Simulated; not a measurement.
Gradients around a point defect in PbSe with Cu replacing Pb

Defect: Cu replacing Pb, cell charge -1, 54 atoms; a supercell of PbSe (rock salt type, Fm-3m) built from an entry of the Crystallography Open Database (COD), with the ions relaxed around the defect (PBE).

Space group Fm-3m (No. 225); a = 18.3639 Å.

| site | Wyckoff | site symmetry | x | y | z |
| --- | --- | --- | --- | --- | --- |
| Cu | 4a | m-3m | 0.0000 | 0.0000 | 0.0000 |
| Pb2 | 48h | m.m2 | 0.1645 | 0.1645 | 0.0000 |
| Pb5 | 32f | .3m | 0.3338 | 0.1662 | 0.1662 |
| Pb15 | 24e | 4m.m | 0.5000 | 0.5000 | 0.3297 |
| Se28 | 32f | .3m | 0.1667 | 0.1667 | 0.1667 |
| Se30 | 24e | 4m.m | 0.5000 | 0.5000 | 0.1531 |
| Se32 | 48i | m.m2 | 0.5000 | 0.3333 | 0.3333 |
| Se41 | 4b | m-3m | 0.5000 | 0.5000 | 0.5000 |

One atom of each set is listed; the run and its k-mesh use a cell of 54 atoms with edges of 12.99, 12.99, 12.99 Å.

The numbers come from a DFT calculation (r2SCAN, plane waves and PAW, scalar-relativistic, 500 eV cutoff, Γ-centred 2×2×2 k-points, Fermi–Dirac smearing 0.01 eV, cell charge -1).

Conventions: |V_zz| ≥ |V_yy| ≥ |V_xx|, η = (V_xx − V_yy)/V_zz, C_Q = eQV_zz/h.

Moments used: Q(63Cu) = -220.0 mb. A dash for C_Q marks nuclei without such a moment.

(1) What gradients do the nuclei at and around the defect feel?

Answers

(1) The run is not spin-polarised.

| site | atoms alike | distance (Å) | to the next image (Å) | V_zz (10²¹ V/m²) | η | C_Q (MHz) |
| --- | --- | --- | --- | --- | --- | --- |
| Cu | 1 | 0.00 | 12.99 | 0.00 | – | 0 |
| Se30 | 6 | 2.81 | 11.18 | -2.59 | 0.00 | – |
| Pb2 | 12 | 4.27 | 8.71 | -1.82 | 0.64 | – |
| Se28 | 8 | 5.30 | 9.18 | 0.56 | 0.00 | – |
| Pb15 | 6 | 6.05 | 9.70 | 4.05 | 0.00 | – |
| Se32 | 12 | 6.84 | 6.84 | -1.97 | 0.10 | – |
| Pb5 | 8 | 7.50 | 7.50 | 0.055 | 0.00 | – |
| Se41 | 1 | 9.18 | 9.18 | 0.00 | – | – |

In the pure host every site is cubic and has no gradient, so all of these come from the defect and its images.

The impurity has 6 Se at 2.81 Å.

The defect repeats with the cell of 54 atoms, so it feels its images. Se32, Pb5 and Se41 lie about as near to a second image as to the first, so V_zz and η there (zeros too) aren't those beside a lone defect. The relaxation keeps the site symmetry m-3m of the start, so the impurity can't leave its site; a start off the site could end lower. A uniform background compensates the cell's charge. Spin–orbit coupling is left out, which by the program's warning shifts gradients at and beside heavy atoms such as Pb by some per cent, and by up to a factor of two. With a gap of 0.7 eV on this mesh, small gradients can still move by 0.1 × 10²¹ V/m² or more as the k-mesh gets denser.

Time and hardware: the run behind this (54 atoms in its input) took 2 min (wall time) on 4 threads of Intel Xeon 6975P-C (Granite Rapids), with a peak memory of 7.8 GiB. The command was `dft run input.yaml --threads 4 --pin off --max-ram 10240MiB --backend cpu --events-out ev --progress --plain --runs-dir out`. The machine was shared, so the time is rough. The program was a development build.
